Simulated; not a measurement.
LaAl2Ge2: a scan of SCF settings

LaAl2Ge2 is taken as a randomly packed, unrelaxed cell, 5 atoms in the cell.

```
Ge Al La
1.0
     6.18393    0.09098   -0.96176
     0.15814    5.44675   -0.04962
    -0.37297   -0.25602    3.83387
Ge Al La
2 2 1
Direct
  0.16684 0.75261 0.42367
  0.82712 0.45183 0.32713
  0.20494 0.09193 0.97671
  0.40082 0.52261 0.99275
  0.68764 0.94878 0.79062
```

Atoms are numbered from 1 in the order listed.

The calculation used an electronic-structure code, DFT, PBE, PAW, plane waves, scalar-relativistic.

- Plane-wave cutoff: 420 eV
- k-point mesh: 4×5×7 (Γ-centred)
- Occupations: Fermi–Dirac smearing, 0.05 eV
- Valence electrons: 45
- Spin: off

The starting density is a sum of atomic densities corrected by a trained network, so it is already close to self-consistency.

Launched as:
```sh
dft run input.yaml --threads 2 --pin off --max-ram 5120MiB --backend cpu --events-out ev --progress --plain --runs-dir out
```

Machine: 2 threads of Intel(R) Xeon(R) Processor @ 2.50GHz (Skylake/Cascade Lake), on a shared host.

One run per row. The search for lower states is off throughout, and rows that name a mixer don't switch to direct minimisation unless they say so. “A, then B” is a new run with the settings A changed by B. Counts include iterations that the program adds to test a close or to solve more bands, and some failed runs stop two short of their limit.

```csv
settings,iteration limit,outcome,wall time (s),result against the default run
default SCF settings,default,converged in 8 iterations,35,reference
"Fermi–Dirac width 0.01 eV, no switch to direct minimisation",50,converged in 8 iterations,35,"free energy shifted by +2.6 meV/atom, zero-width estimate shifted by +0.1 meV/atom, forces change by up to 0.017 eV/Å"
"Broyden, β 1.0, history 4, no preconditioner",50,converged in 13 iterations,48,the same free energy
"Broyden, β 0.1, history 2, no preconditioner",50,converged in 14 iterations,42,the same free energy
direct minimisation,150,converged in 7 iterations,93,the same free energy
"linear mixing, β 0.7, no preconditioner",50,cut off at the time limit after 26 iterations,700,diverges
1 band beyond the filled ones,50,converged in 8 iterations,30,the same free energy
"linear mixing, β 0.1, no preconditioner",50,not converged after 50 iterations,73,slow
"linear mixing, β 0.1, no preconditioner, then iteration limit raised to 200",200,converged in 52 iterations,75,the same free energy
"linear mixing, β 0.1, no preconditioner, then β raised to 0.5",50,cut off at the time limit after 36 iterations,710,cycles
"linear mixing, β 0.1, no preconditioner, then Kerker preconditioner added",50,not converged after 50 iterations,73,slow
"Anderson, β 0.02, history 4, no preconditioner",50,converged in 24 iterations,46,the same free energy
"Broyden, β 0.1, history 8, no preconditioner",50,converged in 11 iterations,30,the same free energy
"Broyden, β 0.3, history 2, no preconditioner",50,converged in 10 iterations,28,the same free energy
```

With the default settings (MSR1 mixing, preconditioner Kerker) the run converges, with no gap on the k-mesh. At the default threshold and band count the same state takes 7 iterations at best (“direct minimisation”) and 52 at worst (“linear mixing, β 0.1, no preconditioner, then iteration limit raised to 200”). 4 of 14 runs gave no result.
